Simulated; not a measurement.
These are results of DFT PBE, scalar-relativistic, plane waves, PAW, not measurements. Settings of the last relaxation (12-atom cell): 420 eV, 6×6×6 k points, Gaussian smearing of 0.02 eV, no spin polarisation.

Energies over the elements count from the elements' standard structures at the same level, with no fitted energy shifts.

Question: Propose a candidate for a monoclinic narrow-gap semiconductor with formula HfZr3Se8, with a gap near 0.4 eV, a formation energy near −1.36 eV/atom and a density near 5.2 g/cm³, in a cell of 12 atoms. Its symmetry should be P2/m (No. 10).

Answer: HfZr3Se8, space group P2/m (No. 10). Zr on a site of symmetry 2/m has 6 Se at 2.70–2.71 Å, 2 Hf at 3.79 Å and 4 Zr at 3.79 Å; around Zr on a site of symmetry 2 lie 6 Se at 2.70–2.71 Å, 4 Zr at 3.79 Å and 2 Hf at 3.79 Å; around Hf lie 6 Se at 2.69 Å and 6 Zr at 3.79 Å; Se on a site of symmetry 1 is surrounded by 1 Hf at 2.69 Å and 2 Zr at 2.71 Å; 2 more sites not described.

```
CELL_PARAMETERS angstrom
6.56685 0.00000 0.00000
0.00000 7.58401 0.00000
-0.00141 0.00000 6.91780
ATOMIC_POSITIONS crystal
Zr 0.00000 0.50000 0.00000
Zr 0.50000 0.24986 0.00000
Zr 0.50000 0.75014 0.00000
Hf 0.00000 0.00000 0.00000
Se 0.16562 0.24837 0.22847
Se 0.16562 0.75163 0.22847
Se 0.66640 0.50000 0.22910
Se 0.66916 0.00000 0.22843
Se 0.33084 0.00000 0.77156
Se 0.33360 0.50000 0.77090
Se 0.83438 0.24837 0.77153
Se 0.83438 0.75163 0.77153
```

The volume per atom is 28.7 Å³ and the density is 5.2 g/cm³. The formation energy is −1.355 eV/atom. The gap on the 6×6×6 mesh of the 12-atom cell is 0.42 eV.

The cell was found from a structure generator's guess, not taken from experiment. The answer needn't be unique; the calculation gave this one.

Weakly bound directions are ill-defined at this level, which has no dispersion term. These runs have no spin–orbit coupling, which can matter for Hf. Kohn–Sham gaps at this level usually fall short of measured ones. The reference form of Se is held partly by dispersion forces, which this level lacks. A structure relaxed within its symmetry needn't be a true minimum.

Wall-clock times with 12 atoms in the input, where recorded: PBE single point, 13 s; PBE cell relaxation, 1.8 min. They ran on 4 threads of Intel Xeon Platinum 8375C (Ice Lake). Launch command: `dft run input.yaml --threads 4 --pin off --max-ram 8192MiB --backend cpu --events-out ev --progress --plain --runs-dir out`. This isn't a like-for-like benchmark. The hosts were shared, so the times are rough. The program was a development build.
